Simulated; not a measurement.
**Notes on NaF**

```xyz
4
Lattice="-2.3339 -0.0350 2.2964 2.2877 0.0029 2.2503 0.0378 4.6504 -0.0321" Properties=species:S:1:pos:R:3 pbc="T T T"
Na   -0.0207    4.5795    4.4719
Na    0.0426    2.3463    2.2708
F     2.2658    2.3742    2.2455
F    -0.0340    0.0137    2.2885
```

Single point with r2SCAN, no spin polarisation. Cutoff 500 eV, PAW datasets, 6×6×4 (shifted by 0, 0, 0.5 steps) k mesh, fermi-dirac filling (width 0.1 eV).

(1) Metal or insulator? Give the gap.

(2) Which atom feels the largest force, and which way?

(3) Which element gives electrons and which takes them?

(4) Is it stable against the elements?

Origin: a known structure type with other elements, at an estimated volume, so it need not be a known compound. Caveats: an odd or shifted mesh can miss the band edges, so this level's true gap may be smaller.

## Answers

(1) The gap on the k mesh is 7.41 eV; the mesh may miss the band edges, so the true gap of this level can be smaller.

(2) The largest is on Na1: 0.37 eV/Å, components (0.02, 0.30, 0.21). It makes 123° with the line to a nearest neighbour, F4 at 2.22 Å.

(3) Bader charges in e: Na +0.89, F -0.89. In the mean Na gives up most and F takes most.

(4) -2.94 eV an atom against the elements' usual phases (free molecules for gases, crystals otherwise, with no correction for O₂ or N₂), so it is bound against them; other compounds may still compete. Relaxing would lower it.

Time and hardware: the run behind this (4 atoms in its input) took 39 s of wall time on one thread (processor not recorded). The program was a development build.
